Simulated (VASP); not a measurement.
# TaSi₂: molecular dynamics at constant energy

TaSi₂, P6_422 (no. 181), 9 atoms in the cell. PBE, molecular dynamics; PAW potentials Ta, Si (PBE set).

Ensemble: NVE; Starting temperature (K): 1000.

## Input

INCAR:
```
GGA = PE ; PREC = Normal
ENCUT = 250 ; EDIFF = 1E-6
NELMIN = 4 ; NELM = 60
ALGO = Fast ; LREAL = Auto
LASPH = T ; ISMEAR = -1
SIGMA = 0.05 ; ISYM = 0
LWAVE = F ; LCHARG = F
IBRION = 0 ; NSW = 60
POTIM = 2.0 ; TEBEG = 1000
ISIF = 2 ; RANDOM_SEED = 271336 0 0
MDALGO = 2 ; SMASS = -3
KPAR = 2
```

KPOINTS:
```
k-points
0
Gamma
  3 3 2
```

POSCAR:
```
TaSi2
1.0
    4.7839000000      0.0000000000      0.0000000000
   -2.3919500000      4.1429789292      0.0000000000
    0.0000000000      0.0000000000      6.5700000000
Ta Si
3 6
Direct
    0.0000000000      0.5000000000      0.3333333333
    0.5000000000      0.5000000000      0.6666666667
    0.5000000000      0.0000000000      0.0000000000
    0.3179400000      0.1589700000      0.3333333333
    0.1589700000      0.8410300000      0.6666666667
    0.8410300000      0.6820600000      0.0000000000
    0.6820600000      0.8410300000      0.3333333333
    0.8410300000      0.1589700000      0.6666666667
    0.1589700000      0.3179400000      0.0000000000
```

Commands:
```
cat potpaw_PBE.64/Ta/POTCAR potpaw_PBE.64/Si/POTCAR > POTCAR
mpirun -np 2 vasp_std > vasp.out
```

## Result

- Rise of the mean potential energy above the start (meV/atom): 56.1
- Mean temperature (K): 514
- Standard error of the mean temperature (K): 59.4
- Electronic steps per ionic step after the first: 4.1

Course of the run:

| Time (fs) | Temperature (K) | Potential energy less the first (meV/atom) |
|---|---|---|
| 2 | 1001 | 0.0 |
| 12 | 736 | 30.6 |
| 20 | 367 | 73.1 |
| 30 | 197 | 92.7 |
| 38 | 315 | 79.0 |
| 48 | 487 | 59.2 |
| 56 | 536 | 53.6 |
| 66 | 481 | 59.9 |
| 74 | 425 | 66.5 |
| 84 | 475 | 60.6 |
| 92 | 552 | 51.8 |
| 102 | 578 | 48.8 |
| 110 | 596 | 46.7 |
| 120 | 657 | 39.7 |

The mean temperature lies below the starting 1000 K, since the atoms start on their sites and part of their kinetic energy turns into potential energy.

REPORT:
```
MDALGO =   2
               SCALING =       0
                 CNEXP =     9.000   14.000
           RANDOM_SEED =            271336                0                0

   original number of atomic DOF:         24
   number of independent constraints:      0
   number of active DOF:                  24

========================================
         MD step No.       1
========================================

  Atomic velocities initialized by STEP_tb

  >Energies
                    E_tot             E_pot             E_kin               EPS                ES
   e_b>   -0.71210926E+02   -0.72246008E+02    0.10350819E+01    0.00000000E+00    0.00000000E+00

  >Temperature
               T_sim     T_inst
   tmprt>   1000.000   1000.963

  >Thermostat:
           s(n+1) sdot(n+1)      s(n)   sdot(n)        Qs
   s_b>   0.00000   0.00000   0.00000   0.00000  -3.00000

           RANDOM_SEED =            271336               54                0

[... steps left out ...]

========================================
         MD step No.      60
========================================

  >Energies
                    E_tot             E_pot             E_kin               EPS                ES
   e_b>   -0.71209728E+02   -0.71888685E+02    0.67895749E+00    0.00000000E+00    0.00000000E+00

  >Temperature
               T_sim     T_inst
   tmprt>   1000.000    656.577

  >Thermostat:
           s(n+1) sdot(n+1)      s(n)   sdot(n)        Qs
   s_b>   0.00000   0.00000   0.00000   0.00000  -3.00000

           RANDOM_SEED =            271336               54                0
```

OSZICAR:
```
N       E                     dE             d eps       ncg     rms          rms(c)
DAV:   1     0.354406923466E+02    0.35441E+02   -0.10237E+04   480   0.756E+02
DAV:   2    -0.699440120422E+02   -0.10538E+03   -0.10360E+03   616   0.146E+02
DAV:   3    -0.745980574339E+02   -0.46540E+01   -0.45686E+01   648   0.297E+01
DAV:   4    -0.746690319822E+02   -0.70975E-01   -0.70812E-01   632   0.427E+00
DAV:   5    -0.746706735188E+02   -0.16415E-02   -0.16412E-02   648   0.563E-01    0.349E+01
RMM:   6    -0.724804778936E+02    0.21902E+01   -0.60420E+00   491   0.926E+00    0.179E+01
RMM:   7    -0.724070377109E+02    0.73440E-01   -0.53056E+00   492   0.845E+00    0.166E+00
RMM:   8    -0.722492187733E+02    0.15782E+00   -0.99525E-01   480   0.436E+00    0.212E+00
RMM:   9    -0.722448698306E+02    0.43489E-02   -0.74497E-02   486   0.156E+00    0.565E-01
RMM:  10    -0.722503551387E+02   -0.54853E-02   -0.58625E-02   524   0.846E-01    0.284E-01
RMM:  11    -0.722456963512E+02    0.46588E-02   -0.17263E-02   486   0.526E-01    0.175E-01
RMM:  12    -0.722459485999E+02   -0.25225E-03   -0.56468E-03   494   0.272E-01    0.687E-02
[... left out ...]
     58 T=   637. E= -.71209404E+02 F= -.71868362E+02 E0= -.71844781E+02  EK= 0.65896E+00 SP= 0.00E+00 SK= 0.00E+00
     59 T=   649. E= -.71209572E+02 F= -.71881065E+02 E0= -.71857141E+02  EK= 0.67149E+00 SP= 0.00E+00 SK= 0.00E+00
[... last step whole ...]
       N       E                     dE             d eps       ncg     rms          rms(c)
DAV:   1    -0.718886866986E+02   -0.76216E-02   -0.11705E-02   696   0.893E-01    0.978E-03
RMM:   2    -0.718886841259E+02    0.25727E-05   -0.79254E-05   480   0.517E-02    0.383E-03
RMM:   3    -0.718886850456E+02   -0.91966E-06   -0.93447E-06   467   0.155E-02    0.321E-03
RMM:   4    -0.718886852091E+02   -0.16348E-06   -0.16473E-06   288   0.628E-03
     60 T=   657. E= -.71209728E+02 F= -.71888685E+02 E0= -.71864726E+02  EK= 0.67896E+00 SP= 0.00E+00 SK= 0.00E+00
```

Limits: 120 fs of 9 atoms are too short for converged averages; the cell is only 4.1 Å across, so each atom moves in step with near copies of itself.

VASP 6.6.1 took 166 s on 2 cores (AMD EPYC 7R13 (Zen 3)), a shared host.
